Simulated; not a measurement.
**zincblende-structured TiP**

The computed numbers are results of r²SCAN, scalar-relativistic (no spin polarisation) in a plane-wave PAW code at 500 eV, Γ-centred 10×10×10 mesh, 0.05 eV Gaussian smearing. The datasets are the program's generated set soft_2.

```cif
data_structure
_symmetry_space_group_name_H-M 'P 1'
_symmetry_Int_Tables_number 1
_cell_length_a 3.9154
_cell_length_b 3.9154
_cell_length_c 3.9154
_cell_angle_alpha 60.000
_cell_angle_beta 60.000
_cell_angle_gamma 60.000
_cell_volume 42.44
loop_
_atom_site_label
_atom_site_type_symbol
_atom_site_fract_x
_atom_site_fract_y
_atom_site_fract_z
_atom_site_occupancy
Ti1 Ti 0.00000 0.00000 0.00000 1
P1 P 0.25000 0.25000 0.25000 1
```

The start was a prototype's sites filled with these elements. The Crystallography Open Database lists the compound in space group P63/mmc, so this is a trial structure.

Path: Γ–X–U | K–Γ–L–W–X, with Γ = (0.000, 0.000, 0.000), X = (-0.500, -0.500, 0.000), U = (-0.375, -0.375, 0.250), K = (-0.375, 0.000, 0.375), L = (0.000, 0.000, 0.500), W = (-0.500, -0.250, 0.250) in reciprocal vectors of the calculation's cell.

Bands as a text map, energy in eV from the Fermi level (dashes), each leg drawn with the same width:
```
  3.71 |                  *         *                   
  3.43 |   *                *     *  *                  
  3.14 |    *            *  *         *****             
  2.86 |                   *             * ******       
  2.57 |    *           *          *      **     **     
  2.29 |     *       ***  *                 *      *    
  2.00 |     *    ******** *                 *      *   
  1.71 |      *  **                 *         ****** *  
  1.43 |      ***        **                   **********
  1.14 |    ** *****    *            *    ****        **
  0.86 |  **      ******   *         ******         **  
  0.57 |**              * * *********    * **     **    
  0.29 |  *              ****             *  *****      
  0.00 |---*-------------*-----------------*------------
 -0.29 |    *                               *           
 -0.57 |     ************                    **    *****
 -0.86 |                                       ****     
 -1.14 |                                                
 -1.43 |                                                
 -1.71 |                                                
 -2.00 |                                                
 -2.29 |     ************                   ************
 -2.57 |    *      **    ***         *******       *    
 -2.86 | ***         *     ***   ****    **       *     
 -3.14 |**            **  *   ****         *    **      
 -3.43 |  *             **   *    *         ****        
 -3.71 |   *             *  *      *         ***        
 -4.00 |    *           * **        *       *   **      
        Γ      X      UK       Γ       L       W       X
```

Task: By these bands, is it a metal or an insulator, and if it has a gap, where are the band edges on this path?

Result: A metal: bands cross the Fermi level.

The calculation's cell holds 17 valence electrons, an odd number. Without magnetic order each band takes two, so one stays part-filled and the crystal must be a metal. (Only strong correlation, outside this picture, could make a Mott insulator of it.)

It ran for 24 s on 2 threads of Arm Neoverse V1 (shared host), peak memory 0.44 GiB.

Spin polarisation wasn't tried.
